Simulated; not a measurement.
**Sr₂CdPt₂, a known structure type with other elements, at an estimated volume**

```
Sr Cd Pt
1.0
     4.37105    0.00000    0.00000
     2.18553   -8.30971    0.00000
     0.00000    0.00000   -7.46074
Sr Cd Pt
4 2 4
Direct
  0.29708 0.40584 0.39476
  0.70292 0.59416 0.89476
  0.46603 0.06794 0.73448
  0.53397 0.93206 0.23448
  0.09575 0.80850 0.57788
  0.90425 0.19150 0.07788
  0.06294 0.87412 0.94128
  0.93706 0.12588 0.44128
  0.32509 0.34982 0.98596
  0.67491 0.65018 0.48596
```

Single point with r2SCAN, no spin polarisation. Cutoff 500 eV, PAW datasets, 8×8×5 Γ-centred k mesh, fermi-dirac filling (width 0.0488 eV).

Question: Where is the largest force?

Answer: The largest is on Sr1 (and as large on other atoms): 0.27 eV/Å, components (0.00, -0.14, 0.23). It makes 81° with the line to a nearest neighbour, Pt10 at 3.06 Å.

Question: What do density and ELF say about some of the short contacts?

Answer: Cd–Pt at 2.64 Å: least valence density 0.39 e/Å³ and ELF 0.21 there. Sr–Pt at 3.00 Å: least valence density 0.19 e/Å³ and ELF 0.12 there. Sr–Cd at 3.28 Å: least valence density 0.10 e/Å³ and ELF 0.07 there. These are pseudo-fields; inside the PAW spheres they differ from the all-electron ones.

Question: Is the cell too large or too small?

Answer: The pressure is 1.5 GPa (compression positive), so with the atoms held at these fractions the cell would first expand.

Question: Is there a gap?

Answer: It is a metal, with about 3.2 states/eV a cell as the mean within 0.25 eV of the Fermi level.

Origin: a known structure type with other elements, at an estimated volume, so it need not be a known compound.

The run behind this (10 atoms in its input) needed 3.9 min (wall time) on one thread (processor not recorded). The program was a development build.
